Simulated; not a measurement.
Theory: DFT PBE, scalar-relativistic, plane waves, PAW. All cells share a 420 eV cutoff and Γ-centred k meshes spaced at most about 0.3 Å⁻¹ (about 0.25 or finer for metals, 2π included). No spin polarisation.

These are static total energies at zero pressure.

Question: Order these relaxed structures of Rb3Zn2 by energy, lowest first, with the energy over the lowest of them.
A.

```xyz
10
Lattice="4.5168 2.6077 7.7898 -4.5168 2.6077 7.7898 0.0000 -5.2155 7.7898" Properties=species:S:1:pos:R:3 pbc="T T T"
Rb   -1.0669   -2.6077    9.7372
Rb   -1.7249    2.2278    9.7372
Rb    2.7918    0.3799    9.7372
Rb    1.7249   -2.2278   13.6321
Rb   -2.7918   -0.3799   13.6321
Rb    1.0669    2.6077   13.6321
Zn    0.0000    0.0000   18.8202
Zn    0.0000    0.0000    7.1355
Zn    0.0000    0.0000    4.5491
Zn    0.0000    0.0000   16.2338
```

B.

```xyz
5
Lattice="-3.5294 3.5294 5.2358 3.5294 -3.5294 5.2358 3.5294 3.5294 -5.2358" Properties=species:S:1:pos:R:3 pbc="T T T"
Rb    0.0000    3.5294    2.6179
Rb    3.5294    0.0000    2.6179
Rb    0.0000    0.0000    0.0000
Zn    0.0000    0.0000    6.4995
Zn    0.0000    0.0000    3.9721
```

C.

```xyz
5
Lattice="8.2588 0.0000 0.0000 -4.1294 7.1523 0.0000 0.0000 0.0000 4.8029" Properties=species:S:1:pos:R:3 pbc="T T T"
Rb    4.1294    0.0000    2.4014
Rb   -2.0647    3.5762    2.4014
Rb    2.0647    3.5762    2.4014
Zn    0.0000    0.0000    0.0000
Zn    0.0000    0.0000    2.4014
```

D.

```xyz
5
Lattice="4.2440 2.4503 4.1652 -4.2440 2.4503 4.1652 0.0000 -4.9006 4.1652" Properties=species:S:1:pos:R:3 pbc="T T T"
Rb   -2.1220    1.2251    2.0826
Rb    0.0000   -2.4503    2.0826
Rb    2.1220    1.2251    2.0826
Zn    0.0000    0.0000    7.5197
Zn    0.0000    0.0000    4.9760
```

Answer: A (0 meV/atom), B (27 meV/atom), D (40 meV/atom), C (68 meV/atom). Forms: A R-3c; B I4/mmm; D R-3m; C P6/mmm. Counting all near atoms (those within 1.25 times the shortest distance at each site; a plus sign parts nearer from farther groups; a slash parts the counts of unlike sites): A has Rb 4, Zn 1; B has Rb 4+4/2+8, Zn 1; D has Rb 2+8, Zn 1; C has Rb 6+6, Zn 2. All come from invented guesses. Even the lowest of the cells shown lies +0.15 eV/atom against the elements.

The k mesh leaves some 4 meV/atom of noise in the energy of each metallic cell. Cells relaxed within their symmetry can be saddle points. Some types were kept out of the candidates beforehand, so the set may lack a known form.
